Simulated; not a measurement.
These are results of DFT PBE, scalar-relativistic, plane waves, PAW, and for the lanthanide a 4f-in-core norm-conserving potential, in the program, not measurements. Cutoff 660 eV, Γ-centred meshes of about 0.25 Å⁻¹ or finer for metals and 0.3 Å⁻¹ for insulators (2π included), Gaussian smearing. No spin polarisation.

These are static total energies at zero pressure.

Two relaxed structures of PrTaF2:

1.

Space group Immm (No. 71). a = 2.978 Å, b = 6.423 Å, c = 8.195 Å, α = 90.00°, β = 90.00°, γ = 90.00°
```csv
atom,site,symmetry,x,y,z
Pr,2b,mmm,0.5000,0.0000,0.0000
Ta,2c,mmm,0.5000,0.5000,0.0000
F,4i,mm2,0.5000,0.5000,0.7484
```

2.

Space group P4mm (No. 99). a = 3.448 Å, b = 3.448 Å, c = 5.753 Å, α = 90.00°, β = 90.00°, γ = 90.00°
```
atom  site  symmetry       x       y       z
  Pr    1b       4mm  0.5000  0.5000  0.9959
  Ta    1a       4mm  0.0000  0.0000  0.3946
   F    2c      2mm. 0.5000  0.0000  0.6516
```

Question: Which form is favoured at zero pressure, and by what margin per atom?

Answer: Cell 2 is lower, by 158 meV/atom. Cell 1 has space group Immm (No. 71), 19.6 Å³/atom and no gap on its mesh; cell 2 has space group P4mm (No. 99), 17.1 Å³/atom and no gap. Counting F atoms around Pr and Ta (those within 1.25 times the shortest such distance or 1.15 times the sum of covalent radii, 1.27 where that leaves under three), cell 1 has Pr 4, Ta 2 and cell 2 has Pr 4, Ta 4. The denser one is the lower, and pressure would at first widen the difference. In cell 1, around Pr lie 4 F at 2.52 Å, 2 Pr at 2.98 Å and 2 Ta at 3.21 Å; around Ta lie 2 F at 2.06 Å, 2 Ta at 2.98 Å and 2 Pr at 3.21 Å; around F lie 1 Ta at 2.06 Å and 2 Pr at 2.52 Å. In cell 2, Pr has 4 F at 2.63 Å and 4 Ta at 3.35 Å; around Ta lie 4 F at 2.27 Å and 4 Pr at 3.35 Å; F has 2 Ta at 2.27 Å, 4 F at 2.44 Å and 2 Pr at 2.63 Å. Both come from trial cells of a structure search, whose lowest cell (Pc, 17.9 Å³/atom) lies 51 meV/atom below the lower of the two.

These runs have no spin–orbit coupling, which can matter for Ta. A magnetic state wasn't ruled out in cells without spin, among them Immm. Trial moments fell under 0.15 μB along the way in P4mm; another start might hold them. Cell 2 has imaginary phonons (to 90i cm⁻¹), so it is a saddle point at this level. A kick in its own cell came back all the same. Other cells relaxed within their symmetry can be saddle points. Some types were kept out of the candidates beforehand, so the set may lack a known form.

The lanthanide is trivalent by construction, without f bands, f moments or other valences.

Wall time of the runs, where recorded: PBE single point (4 runs, 4 atoms), 35 to 68 s each on one thread; PBE cell relaxation (3 runs, 4 to 8 atoms), 3.8 to 8.4 min each on 1 to 4 threads; PBE phonon run, 6.7 min on 3 threads. They ran on Intel Xeon Platinum 8259CL (Skylake/Cascade Lake). Launch command of the longest: `dft run input.yaml --threads 1 --pin off --max-ram 2816MiB --backend cpu --events-out ev --progress --plain --runs-dir out`. Each time covers all that its run computed. The hosts were shared, and the program was a development build.
